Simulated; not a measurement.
## Equation of state of tungsten, bcc

The calculation used DFT, r2SCAN, plane waves (500 eV) with PAW, scalar-relativistic. (PAW data from PBE, frozen cores regenerated.)

The cell is scaled uniformly from the relaxed one, with fractional coordinates and shape fixed. Energies are extrapolated to zero smearing, pressures are those at the given smearing. Magnetic state: spin not included.

| V (Å³/atom) | E − E₀ (meV/atom) | P (GPa) |
| --- | --- | --- |
| 14.011 | 279.1 | 52.48 |
| 14.648 | 114.1 | 31.19 |
| 15.285 | 25.8 | 13.83 |
| 15.922 | 0.0 | -0.31 |
| 16.558 | 25.0 | -11.81 |
| 17.195 | 91.3 | -21.17 |
| 17.832 | 191.1 | -28.75 |

Problem. Fit a third-order Birch-Murnaghan equation.

Solution. V₀ = 15.91 Å³/atom, B₀ = 319 GPa, B₀′ = 4.1.

Run times: 7 timed runs behind this (r2SCAN equation of state) needed 8.5 to 16 s of wall time each (median 13 s), on one thread (processor not recorded). The program was a development build.
